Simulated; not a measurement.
AlGa3N4 as one 8-atom ordering (I-42m) on the zincblende lattice at its r2SCAN geometry, run at 3 levels of theory. No spin polarisation. The prototype was imposed, so other structures may be more stable.

The r2SCAN input:
```yaml
crystal:
  lattice:
    - [-2.232954127, 2.232954127, 4.4640314328]
    - [2.232954127, -2.232954127, 4.4640314328]
    - [2.232954127, 2.232954127, -4.4640314328]
  atoms:
    - { symbol: Al, position: [0.0, 0.0, 0.0] }
    - { symbol: "N", position: [0.3662030331, 0.3662030331, 0.4877250377] }
    - { symbol: Ga, position: [0.75, 0.25, 0.5] }
    - { symbol: "N", position: [0.1215220045, 0.6337969669, 0.0] }
    - { symbol: Ga, position: [0.5, 0.5, 0.0] }
    - { symbol: "N", position: [0.8784779955, 0.8784779955, 0.5122749623] }
    - { symbol: Ga, position: [0.25, 0.75, 0.5] }
    - { symbol: "N", position: [0.6337969669, 0.1215220045, 0.0] }
kpoints:
  mp_grid: { grid: [8, 8, 8] }
  band_path:
    path:
      - [0.0, 0.0, 0.0]
      - [0.0, 0.0, 0.5]
      - [0.25, 0.25, 0.25]
      - [0.0, 0.5, 0.0]
      - [0.5, 0.5, -0.5]
      - [0.312552565, 0.687447435, -0.312552565]
      - [-0.312552565, 0.312552565, 0.312552565]
      - [-0.1251051301, 0.1251051301, 0.5]
      - [0.5, 0.5, -0.1251051301]
    npoints: 1
hamiltonian:
  xc: r2scan
scf:
  occupations: { method: fixed }
  n_extra_bands: 6
output:
  forces: true
  stress: true
  eigenvalues: true
```

Main results, then, where recorded, the levels near the gap in eV from the Fermi energy (columns number the bands from 0), one row a point of the path (Γ, X, P, N, M, S, S₀, R, G):
```
Crystal: 8 atoms, lattice volume = 89.032 Å³
Symmetry: 8 space group operations
Space group: I-42m (ITA 121)
```
```
Basis set: ecut = 500 eV, 2245 PW (Γ)
k-points: 59 of 512 (time reversal used)
SCF 1 converged in 8 iterations: F = -13457.558983 eV  dr2 = 1.07e-8
Free energy (F): -13457.558983 eV
Fermi energy:    8.800565 eV
--- Forces (eV/Å), atoms counted from 1 ---
  atom   1  Al      0.00000      0.00000      0.00000
  atom   2  N     -0.00098    -0.00098    -0.00067
  atom   3  Ga      0.00000      0.00000      0.00000
  atom   4  N       0.00098    -0.00098      0.00067
  atom   5  Ga      0.00000      0.00000      0.00000
  atom   6  N       0.00098      0.00098    -0.00067
  atom   7  Ga      0.00000      0.00000      0.00000
  atom   8  N     -0.00098      0.00098      0.00067
--- Stress (GPa, compression-positive) ---
       -0.007992       0.000000       0.000000
        0.000000      -0.007992       0.000000
        0.000000       0.000000      -0.008937
  P = ⅓ Tr σ = -0.0083 GPa (-0.083 kbar)
```
```tsv
band_26	band_27	band_28	band_29	band_30	band_31	band_32	band_33
-2.544	-2.544	-0.036	0.000	0.000	2.804	3.907	6.801
-0.959	-0.921	-0.908	-0.725	-0.661	5.575	5.975	7.512
-1.738	-0.964	-0.964	-0.901	-0.669	6.263	6.474	6.474
-2.049	-2.032	-1.908	-1.058	-0.827	6.228	6.242	7.016
-2.487	-1.558	-1.558	-1.232	-1.232	3.890	3.890	5.378
-2.472	-1.855	-1.841	-0.908	-0.686	5.162	6.178	6.823
-2.472	-1.855	-1.841	-0.908	-0.686	5.162	6.178	6.823
-1.393	-1.048	-1.025	-0.906	-0.797	5.803	6.148	7.193
-1.393	-1.048	-1.025	-0.906	-0.797	5.803	6.148	7.193
```

The r2SCAN gap is direct at Γ: 2.80 eV.

Q: In the first input these blocks are replaced (the band path and keys that only write files left aside):
```yaml
kpoints:
  mp_grid: { grid: [4, 4, 4] }
hamiltonian:
  xc: hse06
```
What comes out?

A:
```
Basis set: ecut = 420 eV, 1743 PW (Γ)
k-points: 13 of 64 (time reversal used)
SCF 1 stopped early in 2 iterations: F = -13427.883508 eV  dr2 = 1.80e-4
Exchange kernel: α = 0.2500, screened, ω = 0.2079 Å⁻¹, Wigner–Seitz truncation, v(0) = 1043.0980 eV·Å³, q-mesh 4×4×4
SCF 2 stopped early in 7 iterations: F = -13429.837846 eV  dr2 = 9.71e-7
hybrid outer 1: dexx = +3.060e-2 eV, tail = 9.00e-5 eV
SCF 3 converged in 5 iterations: F = -13429.836936 eV  dr2 = 1.46e-9
hybrid outer 2: dexx = +1.919e-6 eV, tail = 4.74e-8 eV, Δε = 2.91e-3 eV, ΔF = 1.44e-3 eV/Å
Free energy (F): -13429.836936 eV
Fermi energy:    8.215944 eV
--- Forces (eV/Å), atoms counted from 1 ---
  atom   1  Al      0.00000      0.00000      0.00000
  atom   2  N       0.00770      0.00770      0.01341
  atom   3  Ga      0.00000      0.00000      0.00000
  atom   4  N     -0.00770      0.00770    -0.01341
  atom   5  Ga      0.00000      0.00000      0.00000
  atom   6  N     -0.00770    -0.00770      0.01341
  atom   7  Ga      0.00000      0.00000      0.00000
  atom   8  N       0.00770    -0.00770    -0.01341
--- Stress (GPa, compression-positive) ---
       -0.185623       0.000000       0.000000
        0.000000      -0.185623       0.000000
        0.000000       0.000000      -0.186029
  P = ⅓ Tr σ = -0.1858 GPa (-1.858 kbar)
```
```tsv
band_26	band_27	band_28	band_29	band_30	band_31	band_32	band_33
-2.662	-2.662	-0.035	0.000	0.000	3.620	4.568	7.568
-1.017	-0.968	-0.934	-0.744	-0.681	6.475	6.855	8.545
-1.824	-1.019	-1.019	-0.927	-0.689	7.192	7.416	7.416
-2.140	-2.130	-1.994	-1.116	-0.859	7.085	7.152	7.785
-2.618	-1.631	-1.631	-1.295	-1.295	4.552	4.552	6.188
-2.617	-1.952	-1.931	-0.946	-0.717	5.905	6.925	7.784
-2.617	-1.952	-1.931	-0.946	-0.717	5.905	6.925	7.784
-1.444	-1.109	-1.075	-0.938	-0.826	6.714	7.032	7.985
-1.444	-1.109	-1.075	-0.938	-0.826	6.714	7.032	7.985
```
HSE06 gives a direct gap of 3.62 eV at Γ. The mean stress, -0.2 GPa, is small, and the program warns that its thresholds are loose for a hybrid's stress.

Q: Another run on the same cell gave
```
Basis set: ecut = 420 eV, 1743 PW (Γ)
k-points: 13 of 64 (time reversal used)
SCF 1 stopped early in 2 iterations: F = -13427.881207 eV  dr2 = 1.79e-4
SCF 2 stopped early in 6 iterations: F = -13430.388094 eV  dr2 = 7.71e-6
hybrid outer 1: dexx = +3.915e-2 eV, tail = 1.14e-4 eV
SCF 3 converged in 4 iterations: F = -13430.387247 eV  dr2 = 4.31e-9
hybrid outer 2: dexx = +2.003e-6 eV, tail = 6.36e-8 eV, Δε = 3.06e-3 eV, ΔF = 2.44e-4 eV/Å
Free energy (F): -13430.387247 eV
Fermi energy:    7.841581 eV
--- Forces (eV/Å), atoms counted from 1 ---
  atom   1  Al      0.00000      0.00000      0.00000
  atom   2  N       0.00952      0.00952      0.01524
  atom   3  Ga      0.00000      0.00000      0.00000
  atom   4  N     -0.00952      0.00952    -0.01524
  atom   5  Ga      0.00000      0.00000      0.00000
  atom   6  N     -0.00952    -0.00952      0.01524
  atom   7  Ga      0.00000      0.00000      0.00000
  atom   8  N       0.00952    -0.00952    -0.01524
--- Stress (GPa, compression-positive) ---
       -0.333074       0.000000       0.000000
        0.000000      -0.333074       0.000000
        0.000000       0.000000      -0.333124
  P = ⅓ Tr σ = -0.3331 GPa (-3.331 kbar)
```
```tsv
band_26	band_27	band_28	band_29	band_30	band_31	band_32	band_33
-2.682	-2.682	-0.035	0.000	0.000	4.319	5.295	8.323
-1.031	-0.982	-0.947	-0.754	-0.691	7.204	7.590	9.304
-1.845	-1.033	-1.033	-0.940	-0.700	7.933	8.158	8.158
-2.165	-2.154	-2.018	-1.133	-0.872	7.834	7.906	8.536
-2.640	-1.649	-1.649	-1.311	-1.311	5.279	5.279	6.928
-2.648	-1.971	-1.949	-0.962	-0.730	6.641	7.676	8.543
-2.648	-1.971	-1.949	-0.962	-0.730	6.641	7.676	8.543
-1.462	-1.123	-1.090	-0.950	-0.836	7.445	7.769	8.737
-1.462	-1.123	-1.090	-0.950	-0.836	7.445	7.769	8.737
```
Which level of theory and mesh gave it?

A: It is PBE0, judged by the exchange loop and the size of the gap (a near hybrid could fit too), on 4×4×4; the blocks that differ from the first input, but for the band path:
```yaml
kpoints:
  mp_grid: { grid: [4, 4, 4] }
hamiltonian:
  xc: pbe0
```
PBE0 gives a direct gap of 4.32 eV at Γ. The mean stress, -0.3 GPa, is small, and the program warns that its thresholds are loose for a hybrid's stress.

The hybrids run on coarser meshes, which limits their stresses and small splittings of levels.

Totals of different functionals can't be compared.

Wall time of the runs with 8 atoms in the input: PBE band structure, 3.4 s; r2SCAN single point, 5 s; r2SCAN relaxation, 15 s; PBE relaxation, 21 s; PBE0 single point, 34 s; HSE06 single point, 35 s. They ran on 4 threads of AMD EPYC 9R45 (Zen 5). Launch command: `dft run input.yaml --threads 4 --pin off --max-ram 6451MiB --backend cpu --events-out ev --progress --plain --runs-dir out`. The times give a sense of scale, and aren't a controlled comparison. The hosts were shared, and the program was a development build.
